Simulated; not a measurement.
Computed with DFT PBE, scalar-relativistic, plane waves, PAW. Settings: cutoff 420 eV, Γ-centred meshes spaced at most about 0.3 Å⁻¹, and about 0.25 Å⁻¹ or finer for metals (2π included), Gaussian smearing. No spin polarisation.

Each guess is relaxed in cell and atoms at zero pressure, on a coarse mesh first where it starts far from rest and then on a converged one. The steps can't lower the symmetry of the start, but it can rise. Energies are static (0 K, no zero-point motion).

Two unrelaxed guesses for ScB2Sb3:

Guess 1.

```xyz
6
Lattice="3.5044 0.0000 0.0000 0.0000 3.5044 0.0000 0.0000 0.0000 12.2333" Properties=species:S:1:pos:R:3 pbc="T T T"
Sc    1.7522    1.7522    1.8543
B     0.0000    0.0000    0.2949
B     1.7522    1.7522    6.0100
Sb    0.0000    0.0000    7.9694
Sb    0.0000    0.0000    4.0293
Sb    1.7522    1.7522   10.4253
```

Guess 2.

```xyz
6
Lattice="-2.5497 3.5579 4.1767 2.5497 -3.5579 4.1767 2.5497 3.5579 -4.1767" Properties=species:S:1:pos:R:3 pbc="T T T"
Sc    2.5497    0.0000    0.0000
B     0.0000    0.0000    2.8040
B     0.0000    0.0000    5.5494
Sb    0.0000    0.0000    7.0287
Sb    0.0000    0.0000    1.3247
Sb    0.0000    0.0000    4.1767
```

Question: Where do they end, and which end is lower?

Answer: Guess 1 ends lower, by 0.46 eV/atom. Guess 1: P4mm at 25.0 Å³/atom → P4mm at 19.6 Å³/atom; Guess 2: Immm at 25.3 Å³/atom → Immm at 28.8 Å³/atom. Counting Sb atoms around B and Sc (those within 1.25 times the shortest such distance or 1.15 times the sum of covalent radii, 1.27 where that leaves under three; a plus sign parts nearer from farther groups; the shortest distance is added where it exceeds 1.18 times the sum of covalent radii; a slash parts the counts of unlike sites), the end of guess 1 has Sc 1+4, B 4 from 2.6 Å/5 and the end of guess 2 has Sc 6, B 2. The end of guess 1 holds Sb–Sb pairs (shortest 2.91 Å); in the end of guess 2 the shortest Sb–Sb distance is 3.40 Å, near bonding range too. End of guess 1. Conventional cell: a = 3.368 Å, c = 10.351 Å. Sc is surrounded by 1 Sb at 2.71 Å, 4 B at 2.86 Å, 4 Sb at 3.07 Å and 4 Sc at 3.37 Å; B on its first site has 4 Sb at 2.63 Å, 4 Sc at 2.86 Å, 4 B at 3.37 Å and 1 Sb at 3.52 Å; around Sb on its first site lie 4 B at 2.43 Å and 1 Sb at 2.91 Å; 3 more sites not described. End of guess 2. Conventional cell: a = 4.823 Å, b = 6.126 Å, c = 11.677 Å. Around Sc lie 6 Sb at 2.95–3.06 Å and 4 B at 3.69 Å; around B lie 2 Sb at 2.06–2.07 Å and 2 Sc at 3.69 Å; around Sb on a site of symmetry mm2 lie 1 B at 2.07 Å and 2 Sc at 2.95 Å; 1 more site not described.

Ends held by symmetry can be saddle points. Neither end is the lowest form computed: that has space group Pm (No. 6) and lies 109 meV/atom below the better end. Even the lowest of the cells shown lies +0.50 eV/atom against the elements. Spin–orbit coupling, which can matter for Sb, is left out. Some candidate types were left out of the draw beforehand, so a known form may be missing.
